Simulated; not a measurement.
Level of theory: DFT PBE, scalar-relativistic, plane waves, PAW. Settings: cutoff 420 eV, Γ-centred meshes spaced at most about 0.3 Å⁻¹, and about 0.25 Å⁻¹ or finer for metals (2π included), Gaussian smearing. No spin polarisation in the final relaxations.

All energies are static (0 K, no zero-point motion). All come from trial cells, and lower structures may exist.

Question: Which of these relaxed structures of GeW is the lowest in energy?
A. Space group P6_3/mmc (No. 194), hexagonal, a = 3.943 Å, c = 5.090 Å. Ge is surrounded by 2 Ge at 2.54 Å and 6 W at 2.61 Å; W is surrounded by 6 Ge at 2.61 Å.
B. Space group P6_3/mmc (No. 194), hexagonal, a = 3.191 Å, c = 7.297 Å. Around Ge lie 6 W at 2.59 Å and 6 Ge at 3.19 Å; W is surrounded by 6 Ge at 2.59 Å.
C. Space group Pm-3m (No. 221), cubic, a = 3.135 Å. Around Ge lie 8 W at 2.71 Å and 6 Ge at 3.13 Å; W is surrounded by 8 Ge at 2.71 Å and 6 W at 3.13 Å.

Answer: B. It has space group P6_3/mmc (No. 194); the next, C, with the caesium chloride type, space group Pm-3m (No. 221), lies 174 meV/atom higher. Counting Ge atoms around W (those within 1.25 times the shortest such distance or 1.15 times the sum of covalent radii), the lowest has W 6 and the next has W 8. Even the lowest lies +0.24 eV/atom against the elements.

Spin–orbit coupling, which can matter for W, is left out. A magnetic state wasn't ruled out in cells without spin, among them P6_3/mmc at 17.1 Å³/atom. Cells relaxed within their symmetry can be saddle points. Some types were kept out of the candidates beforehand, so the set may lack a known form.

Cost: 3 of the runs behind this (PBE cell relaxation; inputs of 2 to 4 atoms) needed 22 to 83 s of wall time each, on one thread of AMD EPYC 7R43 (Zen 3). Launch command: `dft run input.yaml --threads 1 --pin off --max-ram 2560MiB --backend cpu --events-out ev --progress --plain --runs-dir out`. The hosts were shared with other jobs. The program was a development build.
